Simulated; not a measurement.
**What a change of settings does: TiAs (zincblende type)**

First run: DFT, PBE, PAW with the program's default frozen-core files, scalar-relativistic.

Command: `dft run input.yaml --threads 1 --pin off --max-ram 2048MiB --backend cpu --events-out ev --progress --plain --runs-dir out` It took 5.7 s on 1 thread of Arm Neoverse V2, with other jobs on the host, peak memory 0.33 GiB.

```yaml
crystal:
  lattice:
    - [0.0, 2.4983742677, 2.4983742677]
    - [2.4983742677, 0.0, 2.4983742677]
    - [2.4983742677, 2.4983742677, 0.0]
  atoms:
    - { symbol: Ti, position: [0.0, 0.0, 0.0] }
    - { symbol: As, position: [0.25, 0.25, 0.25] }
kpoints:
  mp_grid: { grid: [11, 11, 11] }
scf:
  occupations: { method: fermi_dirac, width: 0.1 }
hamiltonian:
  xc: pbe
  pseudopotentials: { kind: paw }
output:
  forces: true
  stress: true
  eigenvalues: true
  populations: true
```

The cell comes from a relaxation on PAW files under the same functional, begun from a prototype that needn't be the stable phase.

This run: volume at 0.65 of the series' base cell.

It converges in 7 SCF iterations at a pressure of 73.1 GPa, cutoff 420 eV.

The input is then changed:

```diff
+  symmetry: { detect: false }
 kpoints:
   occupations: { method: fermi_dirac, width: 0.1 }
+  eigensolver: { kind: davidson }
 hamiltonian:
```

Q: Predict the outcome of the changed run.

A: It converges in 7 SCF iterations at a pressure of 73.1 GPa, cutoff 420 eV.
